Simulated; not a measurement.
# Structure relaxation of KBe₃

These are results of DFT PBE, scalar-relativistic, plane waves, PAW, not measurements. Cutoff 420 eV, Γ-centred k mesh, Gaussian smearing, no spin polarisation in the final step.

The start puts KBe₃ on the Ni3Sn (D0_19) structure type (P6_3/mmc, No. 194), with K in place of Sn, Be in place of Ni, at a guessed volume.

```yaml
crystal:
  lattice:
    - [5.57567, 0.00000, 0.00000]
    - [-2.78783, 4.82867, 0.00000]
    - [0.00000, 0.00000, 4.47534]
  atoms:
    - { symbol: K, position: [0.33333, 0.66667, 0.25000] }
    - { symbol: K, position: [0.66667, 0.33333, 0.75000] }
    - { symbol: Be, position: [0.83300, 0.66600, 0.25000] }
    - { symbol: Be, position: [0.16700, 0.83300, 0.75000] }
    - { symbol: Be, position: [0.33400, 0.16700, 0.25000] }
    - { symbol: Be, position: [0.16700, 0.33400, 0.75000] }
    - { symbol: Be, position: [0.83300, 0.16700, 0.25000] }
    - { symbol: Be, position: [0.66600, 0.83300, 0.75000] }
```

Steps on the 6×6×4 mesh (8 atoms). 12 of 14 steps are shown, and the free energy counts from the last. Trial steps that were taken back and renewals of the plane-wave basis can be among the rows.

```csv
step,ΔF (meV/atom),V (Å³/atom),P (GPa),largest force component (eV/Å)
1,1040.4,15.06,8.74,1.081
2,818.8,16.99,1.59,1.085
3,622.4,17.57,1.87,0.880
5,363.6,18.72,0.39,0.108
6,237.2,18.50,-0.01,0.111
7,127.6,18.22,0.64,0.158
8,55.9,19.19,-0.95,0.203
9,19.4,18.73,0.83,0.021
10,17.6,19.56,-0.39,0.019
12,2.2,19.29,0.71,0.031
13,0.0,19.80,0.19,0.005
14,0.0,19.80,0.19,0.005
```

A final relaxation ran on a 6×6×12 mesh. The relaxed crystal, P6_3/mmc (No. 194):

```cif
data_structure
_symmetry_space_group_name_H-M 'P6_3/mmc'
_symmetry_Int_Tables_number 194
_cell_length_a 7.3100
_cell_length_b 7.3100
_cell_length_c 3.4655
_cell_angle_alpha 90.000
_cell_angle_beta 90.000
_cell_angle_gamma 120.000
_cell_volume 160.38
loop_
_atom_site_label
_atom_site_type_symbol
_atom_site_symmetry_multiplicity
_atom_site_Wyckoff_symbol
_atom_site_fract_x
_atom_site_fract_y
_atom_site_fract_z
_atom_site_occupancy
K1 K 2 c 0.33333 0.66667 0.25000 1
Be1 Be 6 h 0.90378 0.80756 0.25000 1
```

```json
{"Volume per atom": "20.05 Å³", "Density": "1.37 g/cm³", "Energy over the elements": "0.51 eV/atom", "Gap on the 6×6×12 mesh": "0 eV (a metal)"}
```

The zero of energy is the elements' standard structures at the same level; no fitted shifts are applied.

The final run used a 6×6×12 mesh on its 8-atom cell and 0.10 eV smearing. The k mesh leaves about 4 meV/atom of noise in metals.

A later test with randomly moved atoms came back to it.

Cost: 6 runs of about 3.3 core-minutes in all, on Intel Xeon 6975P-C (Granite Rapids) (shared hosts).